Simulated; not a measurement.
**Two states of NiPdO4**

```
CELL_PARAMETERS angstrom
-2.60636 0.00529 2.62494
2.58805 0.00556 2.60663
0.00027 5.22095 0.01084
ATOMIC_POSITIONS crystal
Pd 0.00454 0.97859 0.00381
Ni 0.50834 0.50037 0.50121
O 0.99007 0.48216 0.24774
O 0.48873 0.97681 0.74221
O 0.00642 0.50487 0.74011
O 0.51731 0.00123 0.26761
```

Level: r2SCAN; 500 eV; 5×5×4 (shifted by 0, 0.5, 0.5 steps) mesh; fermi-dirac occupations (width 0.0131 eV); the program, fixed geometry. The cell carries a charge of +1 e on a uniform background.

State A: Pd1 up, Ni2 down, O3 down, O4 up, O5 up, O6 down (collinear spin). State B: Pd1 down, Ni2 up, O4 up, O5 up (collinear spin).

Task: Which state is lower, and how do they differ?

Result: State B is lower by 5.9 meV an atom at zero smearing. So small a gap isn't resolved on this mesh where a state is a metal.

| state | free energy (meV/atom) | largest moment in a small sphere (μB) | net moment (μB/cell) | gap on mesh (eV) | pressure (GPa) | largest force (eV/Å) |
| --- | --- | --- | --- | --- | --- | --- |
| A | 5.9 | 1.66 | 1.12 | metal | n/a | 0.53 |
| B | 0.0 | 1.89 | 2.56 | metal | n/a | 0.72 |

Origin: a cell with a point defect, so it need not be a known compound. Caveats: semilocal functionals often miss the gap of such magnets; the k mesh is coarse if the cell is a metal; charged cell with a uniform background.

Run times: of two timed runs behind this (inputs of 6 atoms), the shorter needed 85 s of wall time and the longer 99 s, on one thread (processor not recorded). The program was a development build.
